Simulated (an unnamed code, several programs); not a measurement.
An ordered 4-atom cell of Na₂IBr on the rocksalt lattice (R-3m), relaxed with PBE in the unnamed code (plane waves, PAW): space group R-3m (No. 166), trigonal; a = 4.445 Å, c = 21.763 Å in the conventional setting, 31.03 Å³ an atom. Around Br lie 6 Na at 3.07 Å; around I lie 6 Na at 3.22 Å; around Na lie 3 Br at 3.07 Å and 3 I at 3.22 Å. The cell was then scaled with its shape and fractional coordinates held, which makes it stiffer than a relaxed compression. Note: simulated data, non-magnetic, for a generated structure that need not be the stable one.

| V (Å³/atom) | E (meV/atom) |
| --- | --- |
| 29.169 | 7.07 |
| 31.031 | 0.00 |
| 31.962 | 1.25 |
| 32.893 | 5.04 |

Question: Pass a cubic E = c₀ + c₁u + c₂u² + c₃u³, with u = V − 31.264 Å³, through these points.

Answer: c₀ = 0.05, c₁ = +0.601, c₂ = 1.676, c₃ = -0.1007 (meV and Å³).

Question: Where is the minimum, and what bulk modulus follows?

Answer: dE/du = 0 at u = -0.177, so V₀ = 31.09 Å³. B = V₀ d²E/dV² = 31.09 × (2c₂ + 6c₃u) = 31.09 × 3.459 = 108 meV/Å³, and 1 meV/Å³ is 0.16022 GPa: 17 GPa. A third-order Birch-Murnaghan fit to all five points gives 31.08 Å³ and 17 GPa.

Question: Predict the energy and the pressure at the withheld volume, 30.100 Å³.

Answer: With u = -1.164: E ≈ 1.78 meV and P = −dE/dV ≈ +0.59 GPa. The run gives 1.75 meV and, from its stress, +0.59 GPa.

Timing: 5 of the runs behind this (PBE single point; inputs of 4 atoms) took 6.3 to 8.8 s of wall time each (median 7.7 s), on 2 threads of Arm Neoverse V2. Launch command: `dft run input.yaml --threads 2 --pin off --max-ram 2764MiB --backend cpu --events-out ev --progress --plain --runs-dir out`. The hosts were shared with other jobs. The unnamed code was a development build.
